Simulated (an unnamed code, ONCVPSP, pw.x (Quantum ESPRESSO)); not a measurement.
# Equation-of-state test of one ONCV potential (hafnium)

hafnium (Hf), optimised norm-conserving Vanderbilt (ONCV), made with ONCVPSP 4.0.1 (PBE, scalar-relativistic). Core [Kr] 4d10 4f14, reference 5s2 5p6 5d2 6s2. Waves: 5s+6s: rc 1.90 bohr, ncon 5, nbas 8, qcut 6.4 1/bohr, 2 projectors; 5p: rc 2.05 bohr, ncon 4, nbas 7, qcut 7.7 1/bohr, 2 projectors, debl 2.5 Ha; 5d: rc 1.80 bohr, ncon 3, nbas 6, qcut 6.3 1/bohr, 2 projectors, debl 3 Ha. Local part: polynomial inside 1.45 bohr (lpopt 5, dvloc0 0 Ha). Core correction: Teter function, fcfact 3.5, rcfact 1.8.

Atomic tests: cutoffs needed: 17 Ha and 21 Ha (the cutoffs (Ha) at which the residual kinetic energy of the hardest occupied pseudo-wave falls to 1 and 0.1 mHa per electron); ghost test: no bound ghost flagged; no localised positive-energy state flagged; configuration tests: 1 of 4 tests not solved or not reliable.

Crystal test: diamond Hf in pw.x 7.5, no spin, 8³ k-points, Fermi–Dirac smearing 0.01 Ry, cutoffs 50/200 Ry. The lattice is a test structure that the element need not adopt, and mesh and smearing are coarse.

pw.x input:

```
&control
  calculation='scf', prefix='x', pseudo_dir='./', outdir='./tmp', tstress=.true., disk_io='none'
/
&system
  ibrav=0, nat=2, ntyp=1, ecutwfc=50, ecutrho=200, nbnd=21,
  occupations='smearing', smearing='fd', degauss=0.01
/
&electrons
  conv_thr=1e-09, mixing_beta=0.4, electron_maxstep=70
/
ATOMIC_SPECIES
Hf 1.0 Hf.UPF
CELL_PARAMETERS angstrom
  0.00000000 3.27868106 3.27868106
  3.27868106 0.00000000 3.27868106
  3.27868106 3.27868106 0.00000000
ATOMIC_POSITIONS crystal
Hf 0.0000 0.0000 0.0000
Hf 0.2500 0.2500 0.2500
K_POINTS automatic
8 8 8 0 0 0
```

```bash
pw.x < Hf.scf.in > Hf.scf.out
```

Task: How does the run end?

Result: It converges; the pressure is -0.22 GPa against 0.00 GPa from all-electron LAPW. Atomic configuration tests: 1 of 4 tests not solved or not reliable. The log shows:

```
     number of electrons       =        24.00
     number of Kohn-Sham states=           21
     kinetic-energy cutoff     =      50.0000  Ry
     charge density cutoff     =     200.0000  Ry
     scf convergence threshold =      1.0E-09
     Exchange-correlation= PBE
     number of k points=    29  Fermi-Dirac smearing, width (Ry)=  0.0100
     iteration #  1     ecut=    50.00 Ry     beta= 0.40
     total energy              =    -233.78837811 Ry
     estimated scf accuracy    <       0.00894430 Ry
     iteration #  2     ecut=    50.00 Ry     beta= 0.40
     total energy              =    -233.78874285 Ry
     estimated scf accuracy    <       0.00260019 Ry
     iteration #  3     ecut=    50.00 Ry     beta= 0.40
     total energy              =    -233.78889014 Ry
     estimated scf accuracy    <       0.00021069 Ry
     iteration #  4     ecut=    50.00 Ry     beta= 0.40
     total energy              =    -233.78890198 Ry
     estimated scf accuracy    <       0.00000819 Ry
     iteration #  5     ecut=    50.00 Ry     beta= 0.40
     total energy              =    -233.78890295 Ry
     estimated scf accuracy    <       0.00000026 Ry
     iteration #  6     ecut=    50.00 Ry     beta= 0.40
     total energy              =    -233.78890300 Ry
     estimated scf accuracy    <       0.00000004 Ry
     iteration #  7     ecut=    50.00 Ry     beta= 0.40
     the Fermi energy is     7.6638 ev
!    total energy              =    -233.78890300 Ry
     estimated scf accuracy    <          3.8E-10 Ry
     smearing contrib. (-TS)   =      -0.02209475 Ry
     The total energy is F=E-TS. E is the sum of the following terms:
     one-electron contribution =     -89.03153850 Ry
     hartree contribution      =      47.60902375 Ry
     xc contribution           =     -67.14694046 Ry
     ewald contribution        =    -125.19735304 Ry
     convergence has been achieved in   7 iterations
          total   stress  (Ry/bohr**3)                   (kbar)     P=       -2.17
     Message from routine punch:
     Nothing written, as per user request (disk_io='none')
```

Cost: one of the runs behind this, made with ONCVPSP, took 5.1 s of wall time on one thread (processor not recorded). Command: `oncvpsp.x < Hf.dat > Hf.out`.
